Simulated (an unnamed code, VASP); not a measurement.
H2Br: VASP beside the unnamed code

The input POSCAR:

```
H2Br
1.0
    0.0000000000      2.6941750000      2.6941750000
    2.6941750000      0.0000000000      2.6941750000
    2.6941750000      2.6941750000      0.0000000000
Br H
1 2
Direct
    0.0000000000      0.0000000000      0.0000000000
    0.2500000000      0.2500000000      0.2500000000
    0.7500000000      0.7500000000      0.7500000000
```

Contents of INCAR.step1:

```
  PREC = Accurate
  ENCUT = 520
  ISMEAR = -1
  SIGMA = 0.0224
  LREAL = False
  LASPH = True
  NELM = 80
  NBANDS = 12
  GGA = PE
  ALGO = Normal
  EDIFF = 1E-4
  LWAVE = True
  LCHARG = False
```

The input INCAR.step2:

```
  PREC = Accurate
  ENCUT = 520
  EDIFF = 1E-6
  ISMEAR = -1
  SIGMA = 0.0224
  LREAL = False
  LASPH = True
  NELM = 80
  ALGO = Normal
  ISIF = 2
  LWAVE = False
  LCHARG = True
  METAGGA = R2SCAN
  LMIXTAU = True
  LELF = True
  LVHAR = True
  NBANDS = 12
  ISTART = 1
```

The input KPOINTS:

```
regular mesh
0
Gamma
  8 8 8
```

Input for the unnamed code:

```yaml
crystal:
  lattice:
    - [0.0, 2.694175, 2.694175]
    - [2.694175, 0.0, 2.694175]
    - [2.694175, 2.694175, 0.0]
  atoms:
    - { symbol: Br, position: [0.0, 0.0, 0.0] }
    - { symbol: H, position: [0.25, 0.25, 0.25] }
    - { symbol: H, position: [0.75, 0.75, 0.75] }
  symmetry: { tolerance: 0.0003 }
kpoints:
  mp_grid: { grid: [8, 8, 8], shift: [0, 0, 0] }
  band_path:
    path:
      - [0.375, 0.375, 0.75]
      - [0.0, 0.0, 0.0]
      - [0.5, 0.5, 0.5]
      - [0.5, 0.25, 0.75]
      - [0.5, 0.0, 0.5]
    npoints: 13
magnetization:
  spin_polarized: false
scf:
  occupations: { method: fermi_dirac, width: 0.0224 }
  lower_state_search: "off"
  max_iter: 200
hamiltonian:
  pseudopotentials: { kind: paw }
  xc: r2scan
basis:
  ecutwfc: 500
  fft_grid_basis: typed
output:
  forces: true
  stress: true
  eigenvalues: true
  bader: true
  populations: true
  elf: true
  write_potential: true
  volumetric_format: npy
  dos:
    e_range: [-12, 8]
    de: 0.05
    projected: { site_lists: { Br: [Br], H: [H] } }
checkpoint:
  read: saved_state
```

The cell was built by a generator and needn't be a form met in nature.

Alike in both runs: task single point; functional r2SCAN; k mesh 8 × 8 × 8; occupations fermi-dirac, width 0.0224 eV; no spin polarisation.

|  | VASP | unnamed code |
| --- | --- | --- |
| version | VASP 6.6.1 | unnamed code |
| potentials or method | VASP PAW PBE potentials, release 64 (Br, H) | PAW plane waves |
| plane-wave cutoff (eV) | 520 | 500 |
| valence electrons in the cell | 9 | 9 |

```csv
,VASP,unnamed code,unnamed code less VASP
pressure (GPa),-8.0,-7.9,+0.07
```

Caveats: the PAW data sets were made with another functional, which shifts forces and pressure a little (VASP); an odd number of electrons without spin polarisation forces a metal; a magnetic or distorted state may lie lower.
